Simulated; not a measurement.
Theory: DFT PBE, scalar-relativistic, plane waves, PAW. Cutoff 420 eV, Γ-centred meshes of about 0.25 Å⁻¹ or finer for metals and 0.3 Å⁻¹ for insulators (2π included), Gaussian smearing. These runs have no spin polarisation.

These are static total energies at zero pressure.

Compare these two cells of Ti5Si2S, each relaxed at this level.

A.

```yaml
crystal:
  lattice:
    - [-3.19967, 3.19967, 5.85561]
    - [3.19967, -3.19967, 5.85561]
    - [3.19967, 3.19967, -5.85561]
  atoms:
    - { symbol: Ti, position: [0.00000, 0.00000, 0.00000] }
    - { symbol: Ti, position: [0.50000, 0.50000, 0.00000] }
    - { symbol: Ti, position: [0.51330, 0.01330, 0.82986] }
    - { symbol: Ti, position: [0.81656, 0.31655, 0.82986] }
    - { symbol: Ti, position: [0.01330, 0.18344, 0.50000] }
    - { symbol: Ti, position: [0.68344, 0.51330, 0.50000] }
    - { symbol: Ti, position: [0.98670, 0.81656, 0.50000] }
    - { symbol: Ti, position: [0.31655, 0.48670, 0.50000] }
    - { symbol: Ti, position: [0.48670, 0.98670, 0.17014] }
    - { symbol: Ti, position: [0.18344, 0.68344, 0.17014] }
    - { symbol: Si, position: [0.63260, 0.86740, 0.50000] }
    - { symbol: Si, position: [0.36740, 0.13261, 0.50000] }
    - { symbol: Si, position: [0.13261, 0.63260, 0.76521] }
    - { symbol: Si, position: [0.86740, 0.36740, 0.23479] }
    - { symbol: S, position: [0.75000, 0.75000, 0.00000] }
    - { symbol: S, position: [0.25000, 0.25000, 0.00000] }
```

B.

```yaml
crystal:
  lattice:
    - [-4.86406, 4.86406, 2.55190]
    - [4.86406, -4.86406, 2.55190]
    - [4.86406, 4.86406, -2.55190]
  atoms:
    - { symbol: Ti, position: [0.92448, 0.78810, 0.71259] }
    - { symbol: Ti, position: [0.28810, 0.42448, 0.71259] }
    - { symbol: Ti, position: [0.07552, 0.21190, 0.28741] }
    - { symbol: Ti, position: [0.71190, 0.57552, 0.28741] }
    - { symbol: Ti, position: [0.42448, 0.71190, 0.13638] }
    - { symbol: Ti, position: [0.78810, 0.07552, 0.86362] }
    - { symbol: Ti, position: [0.25000, 0.75000, 0.50000] }
    - { symbol: Ti, position: [0.75000, 0.25000, 0.50000] }
    - { symbol: Ti, position: [0.57552, 0.28810, 0.86362] }
    - { symbol: Ti, position: [0.21190, 0.92448, 0.13638] }
    - { symbol: Si, position: [0.16279, 0.66279, 0.82559] }
    - { symbol: Si, position: [0.83721, 0.33721, 0.17441] }
    - { symbol: Si, position: [0.66279, 0.83721, 0.50000] }
    - { symbol: Si, position: [0.33721, 0.16279, 0.50000] }
    - { symbol: S, position: [0.25000, 0.25000, 0.00000] }
    - { symbol: S, position: [0.75000, 0.75000, 0.00000] }
```

Question: Which would you expect to be lower, and how large is the difference?

Answer: A is lower, by 74 meV/atom. A has space group I4/mcm (No. 140), 15.0 Å³/atom and no gap on its mesh; B has space group I4/mcm (No. 140), 15.1 Å³/atom and no gap. Counting S or Si atoms around Ti (for each partner element, those within 1.25 times its shortest distance or 1.15 times the sum of covalent radii, where it is the nearest in units of that sum or under 1.3; a plus sign parts groups by distance over the sum of covalent radii; a slash parts the counts of unlike sites), A has Ti 5/4+2 and B has Ti 4/6. A holds Si–Si pairs (shortest 2.40 Å); in B the shortest Si–Si distance is 3.50 Å. In A, around Ti on a site of symmetry 4/m lie 4 Si at 2.50 Å, 2 S at 2.93 Å and 8 Ti at 2.98 Å; Si is surrounded by 1 Si at 2.40 Å and 8 Ti at 2.50–2.61 Å; around S lie 8 Ti at 2.65 Å and 2 Ti at 2.93 Å; 1 more site not described. In B, around Ti on a site of symmetry m lie 2 S at 2.53 Å, 2 Si at 2.59–2.62 Å, 9 Ti at 2.92–3.17 Å and 2 Si at 2.95 Å; Si has 6 Ti at 2.58–2.62 Å and 4 Ti at 2.95 Å; S has 8 Ti at 2.53 Å and 2 S at 2.55 Å; 1 more site not described. Both come from trial cells of a structure search.

Trial moments fell under 0.15 μB along the way in I4/mcm; another start might hold them. With atoms moved at random, A came back. B had no clear such test and can be a saddle point.

Timing: 4 of the runs behind this (PBE cell relaxation; inputs of 16 atoms) took 99 s to 5.6 min of wall time each, on one thread of Intel Xeon Platinum 8488C (Sapphire Rapids). Launch command: `dft run input.yaml --threads 1 --pin off --max-ram 2560MiB --backend cpu --events-out ev --progress --plain --runs-dir out`. The hosts were shared, so the times are rough. The program was a development build.
